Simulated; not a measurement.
**ZrGeS (PbFCl type): a single-point run**

Wanted: a converged single-point run for ZrGeS (PbFCl type), and a check of what comes out. The structure is shown as the input types it.

Program: an electronic-structure code. Level of theory: DFT PBE, spin-orbit coupling, plane waves, PAW. These are calculated values, not measurements.

2 further runs of the same task are left out: 1 for a known fault of the program, 1 that didn't finish. Runs told in other sessions of the task aren't counted.

### Step 1. The system as given

It takes space group P4/nmm (No. 129, tetragonal). The conventional cell has a = 3.649 Å, b = 3.649 Å, c = 8.088 Å, α = 90.00°, β = 90.00°, γ = 90.00°. Zr (site symmetry 4mm) has 5 S at 2.71 to 2.79 Å and 4 Ge at 2.88 Å in its first shell of neighbours. Ge (site symmetry -4m2) is surrounded by 4 Ge at 2.58 Å and 4 Zr at 2.88 Å. Around S (site symmetry 4mm) lie 5 Zr at 2.71 to 2.79 Å.

Coordinates:

```cif
data_structure
_symmetry_space_group_name_H-M 'P4/nmm:1'
_symmetry_Int_Tables_number 129
_cell_length_a 3.6488
_cell_length_b 3.6488
_cell_length_c 8.0885
_cell_angle_alpha 90.000
_cell_angle_beta 90.000
_cell_angle_gamma 90.000
_cell_volume 107.69
loop_
_atom_site_label
_atom_site_type_symbol
_atom_site_symmetry_multiplicity
_atom_site_Wyckoff_symbol
_atom_site_fract_x
_atom_site_fract_y
_atom_site_fract_z
_atom_site_occupancy
Zr1 Zr 2 c 0.50000 0.00000 0.27591 1
Ge1 Ge 2 a 0.00000 0.00000 0.00000 1
S1 S 2 c 0.50000 0.00000 0.62111 1
```

### Step 2. Running it

input.yaml reads:

```yaml
crystal:
  lattice:
    - [3.6488192823, 0.0, 0.0]
    - [0.0, 3.6488192823, 0.0]
    - [0.0, 0.0, 8.0884640516]
  atoms:
    - { symbol: Zr, position: [0.5, 0.0, 0.2759109948] }
    - { symbol: Zr, position: [0.0, 0.5, 0.7240890052] }
    - { symbol: Ge, position: [0.0, 0.0, 0.0] }
    - { symbol: Ge, position: [0.5, 0.5, 0.0] }
    - { symbol: S, position: [0.5, 0.0, 0.621107376] }
    - { symbol: S, position: [0.0, 0.5, 0.378892624] }
basis:
  ecutwfc: 420
  ecutrho_ratio: 4
kpoints:
  mp_grid: { grid: [8, 8, 4] }
hamiltonian:
  xc: pbe
scf:
  occupations: { method: fixed }
  max_iter: 60
output:
  forces: true
  stress: true
magnetization:
  noncollinear: true
  spin_orbit: true
```

Command:

```
$ dft run input.yaml --threads 4 --pin off --max-ram 7168MiB --backend cpu --events-out ev --progress --plain --runs-dir out
```

**Question.** How will this run end, and is anything wrong with its input?

This run ends as converged, with warnings (band overlap at count, metallic iterate). Convergence says nothing about whether the input makes sense.

In the input, scf.occupations.method is fixed; scf.occupations.width is missing. The risk: fixed occupations where they can't hold. It still converged here, which does not make the setting sound.

Run again and compare: set scf.occupations.method to gaussian and scf.occupations.width to 0.05.

Time and hardware: of two timed runs behind this (inputs of 6 atoms), the shorter took 33 s of wall time and the longer 4.4 min, on 4 threads of Arm Neoverse V1. The hosts were shared with other jobs. The program was a development build.
